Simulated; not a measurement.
Theory: DFT PBE, scalar-relativistic, plane waves, PAW. Settings: cutoff 420 eV, Γ-centred meshes spaced at most about 0.3 Å⁻¹, and about 0.25 Å⁻¹ or finer for metals (2π included), Gaussian smearing. No spin polarisation.

Temperature and zero-point effects are left out.

Question: Order these relaxed structures of MoW by energy, lowest first, with the energy over the lowest of them.
A. Space group R-3m (No. 166), trigonal, a = 3.002 Å, c = 12.610 Å. Mo has 6 W at 2.72 Å and 6 Mo at 3.00 Å; W has 6 Mo at 2.72 Å and 6 W at 3.00 Å.
B. Space group Cmmm (No. 65), orthorhombic, a = 3.173 Å, b = 4.488 Å, c = 4.486 Å. Around Mo lie 4 W at 2.75 Å, 4 Mo at 2.75 Å, 4 W at 3.17 Å and 2 Mo at 3.17 Å; W is surrounded by 4 Mo at 2.75 Å, 4 W at 2.75 Å, 4 Mo at 3.17 Å and 2 W at 3.17 Å.

Answer: B (0 meV/atom), A (393 meV/atom). Forms: B Cmmm; A CuPt (L1_1) type, R-3m. Counting all near atoms (those within 1.25 times the shortest distance at each site; a plus sign parts nearer from farther groups): B has Mo 8+6, W 8+6; A has Mo 6+6, W 6+6. Origin: A, invented; B, reached from a Materials Project cell. The lowest form computed isn't among them: it has the caesium chloride type, space group Pm-3m (No. 221), 16.0 Å³/atom and lies 6 meV/atom below the best shown.

These runs have no spin–orbit coupling, which can matter for W. Cells relaxed within their symmetry can be saddle points. Some candidate types were left out of the draw beforehand, so a known form may be missing.
